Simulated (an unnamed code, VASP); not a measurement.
ZrS2: VASP beside the unnamed code

```
Zr S
1.0
     3.54143    0.00000    0.00000
    -1.77072    3.06697    0.00000
     0.00000    0.00000   23.80280
Zr S
2 4
Direct
  0.00000 0.00000 0.25525
  0.33333 0.66667 0.53637
  0.33333 0.66667 0.32145
  0.33333 0.66667 0.18905
  0.66667 0.33333 0.60257
  0.66667 0.33333 0.47017
```

Alike in both runs: task single point; functional PBE; dispersion D3(BJ); k mesh 9 × 9 × 1; occupations gaussian, width 0.05 eV; no spin polarisation.

```csv
,VASP,unnamed code
version,VASP 6.6.1,unnamed code
potentials or method,"VASP PAW PBE potentials, release 64 (Zr_sv, S)","scalar-relativistic, plane waves, PAW"
plane-wave cutoff (eV),520,420
valence electrons in the cell,48,48
```

|  | VASP | unnamed code | unnamed code less VASP |
| --- | --- | --- | --- |
| gap on the k mesh at the Fermi level (eV) | 0.86 | 0.85 | -0.010 |
| least direct gap on the mesh (eV) | 1.16 | 1.14 | -0.012 |
| rms of the force components (eV/Å) | 0.027 | 0.027 | +0.0002 |

How long it took:

- unnamed code: 8.2 s of wall time on 1 thread of an Intel Xeon Platinum 8488C (Sapphire Rapids), started by `dft run input.yaml --threads 1 --pin off --max-ram 3072MiB --backend cpu --events-out ev --progress --plain --runs-dir out`.

Each time is that of a single run on a host shared with other jobs, which can slow it. A run may also have computed things that aren't shown. The unnamed code was a development build. These times show the scale of the cost.
